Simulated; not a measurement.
Li2ICl as one 4-atom ordering (P4/mmm) on the rocksalt lattice, relaxed with r2SCAN, was run under altered settings. All numbers are computed, without spin polarisation but where a row says otherwise.

```yaml
crystal:
  lattice:
    - [4.01949, 0.00000, 0.00000]
    - [0.00000, 4.01949, 0.00000]
    - [0.00000, 0.00000, 5.57452]
  atoms:
    - { symbol: Cl, position: [0.00000, 0.00000, 0.00000] }
    - { symbol: Li, position: [0.00000, 0.00000, 0.50000] }
    - { symbol: I, position: [0.50000, 0.50000, 0.50000] }
    - { symbol: Li, position: [0.50000, 0.50000, 0.00000] }
```

The base run's other keys:
```yaml
kpoints:
  mp_grid: { grid: [4, 4, 2] }
hamiltonian:
  xc: hse06
scf:
  occupations: { method: fixed }
  n_extra_bands: 5
```

It takes 11 iterations with 1771 plane waves at 420 eV and 12 k points, and leaves a mean stress of -0.10 GPa. The gap over this mesh is 5.640 eV. It ran on 4 threads of Arm Neoverse N1, with other jobs on the host.

Outcomes, with energy and stress as changes against the base:
```tsv
setting	outcome	ΔF (meV/atom)	Δ mean stress (GPa)	gap on the mesh (eV)	iterations	wall time
hamiltonian.xc: pbe0	converged	–	-0.1	6.330	12	16 s
PBE hybrid, exx coeff 0.5, omega 0.2078 1/Å	converged	–	-0.4	6.677	14	20 s
basis.ecutwfc: 750	converged	-0.6	0.0	5.640	11	42 s
```
A dash marks a value that wasn't obtained or can't be compared. Stress is positive in compression. The base took 17 s. The base's mesh is coarse for a hybrid, so its own values aren't converged.

- hamiltonian.xc: pbe0. The mean stress moves by -0.1 GPa and the gap on the mesh by +0.689 eV (to 6.330). It's another functional on the same cell, so totals aren't comparable.
- PBE hybrid, exx coeff 0.5, omega 0.2078 1/Å. That is 50 % exact exchange, screened with ω = 0.2078 1/Å, against HSE06's 25 % screened at 0.208 1/Å. The mean stress moves by -0.4 GPa and the gap on the mesh by +1.037 eV (to 6.677). Totals of different functionals aren't comparable. The program warns that on this mesh the truncation of the exchange isn't bounded, so part of the change can be an error of the mesh.

Within 1 meV an atom, 0.1 GPa and 0.005 eV of the base stay: basis.ecutwfc: 750.

Spin-orbit coupling is left out, which matters wherever the heavy atoms make up the band edges.

The stress of a hybrid is loosely converged in these runs.

The meshes of the hybrids are coarse, so their gaps aren't converged to the digits shown.
